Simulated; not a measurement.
## Trial structures of HfNb₃O₃: starts and ends

All numbers below come from DFT PBE, scalar-relativistic, plane waves, PAW. All cells share a 420 eV cutoff and Γ-centred k meshes spaced about 0.3 Å⁻¹ or finer (0.25 for metals, 2π included). No spin polarisation in the final relaxations.

Each guess was relaxed in cell and atoms at zero pressure, within the symmetry of its start. These are static total energies at zero pressure. Coordination counts O atoms around Hf and Nb (those within 1.25 times the shortest such distance or 1.15 times the sum of covalent radii; a slash parts the counts of unlike sites).

| guess | made from | start group | V start (Å³/atom) | end group | V end (Å³/atom) | coordination at the end | gap on mesh (eV) | E over the lowest end (meV/atom) |
| --- | --- | --- | --- | --- | --- | --- | --- | --- |
| 1 | a cell proposed by chemical analogy | P4/mmm | 13.0 | P4/mmm | 12.6 | Hf 6, Nb 2/5 | 0 | 78 |
| 2 | a cell proposed by chemical analogy | P4/mmm | 13.0 | P4/mmm | 12.5 | Hf 4, Nb 4/6 | 0 | 90 |
| 3 | random cell | P-6m2 | 14.9 | P-6m2 | 13.5 | Hf 3, Nb 4 | 0 | 19 |
| 4 | Zn3SbN3 type | Cm | 13.2 | Cm | 14.8 | Hf 3, Nb 3 | 0 | 0 |
| 5 | LiCu3O3 type | Pm-3m | 11.9 | ? | ? | ? | ? | ? |
| 6 | random cell | P-6 | 16.8 | P-62m | 15.1 | Hf 3, Nb 2 | 0 | 141 |

Guess 5 as it starts:

```
Hf Nb O
1.0
     4.36391    0.00000    0.00000
     0.00000    4.36391    0.00000
     0.00000    0.00000    4.36391
Hf Nb O
1 3 3
Direct
  0.50000 0.50000 0.50000
  0.00000 0.50000 0.00000
  0.00000 0.00000 0.50000
  0.50000 0.00000 0.00000
  0.50000 0.00000 0.50000
  0.50000 0.50000 0.00000
  0.00000 0.50000 0.50000
```

Problem. Predict the end of this guess and its energy over the lowest end.

Solution. It ends in space group Pm-3m (No. 221), with a = 4.432 Å, 12.4 Å³/atom and no gap. It lies 9 meV/atom over the lowest end, above guess 4 and below guess 3. Counting O atoms around Hf and Nb, this end has Hf 6, Nb 4 and the lowest (guess 4) has Hf 3, Nb 3.

```cif
data_structure
_symmetry_space_group_name_H-M 'Pm-3m'
_symmetry_Int_Tables_number 221
_cell_length_a 4.4316
_cell_length_b 4.4316
_cell_length_c 4.4316
_cell_angle_alpha 90.000
_cell_angle_beta 90.000
_cell_angle_gamma 90.000
_cell_volume 87.03
loop_
_atom_site_label
_atom_site_type_symbol
_atom_site_symmetry_multiplicity
_atom_site_Wyckoff_symbol
_atom_site_fract_x
_atom_site_fract_y
_atom_site_fract_z
_atom_site_occupancy
Hf1 Hf 1 b 0.50000 0.50000 0.50000 1
Nb1 Nb 3 d 0.00000 0.50000 0.00000 1
O1 O 3 c 0.50000 0.00000 0.50000 1
```

Energies over the elements count from the elements' standard structures at the same level (O₂ as a molecule), with no fitted energy shifts.

Problem. Is the lowest end bound against the elements?

Solution. Yes: its formation energy is −1.51 eV/atom. It lies below the elements, which doesn't yet make it stable against other compounds or structures.

For metals, differences of a few meV/atom aren't resolved. These runs have no spin–orbit coupling, which can matter for Hf. In Cm, Pm-3m, P-6m2, P4/mmm at 12.6 Å³/atom, P4/mmm at 12.5 Å³/atom and others an odd number of electrons in the primitive cell allows no gap without spin; a larger cell or a magnetic state could open one. A magnetic state wasn't ruled out in cells without spin, among them Cm, P-6m2, P-62m. Cells relaxed within their symmetry can be saddle points. A lower structure may well exist outside this small set. Some types were kept out of the candidates beforehand, so the set may lack a known form.

Run times: 12 of the runs behind this (PBE cell relaxation; inputs of 7 atoms) needed 12 s to 8.2 min of wall time each (median 96 s), on one thread of Intel Xeon at 2.7 GHz. Launch command: `dft run input.yaml --threads 1 --pin off --max-ram 2560MiB --backend cpu --events-out ev --progress --plain --runs-dir out`. The hosts were shared, so the times are rough. The program was a development build.
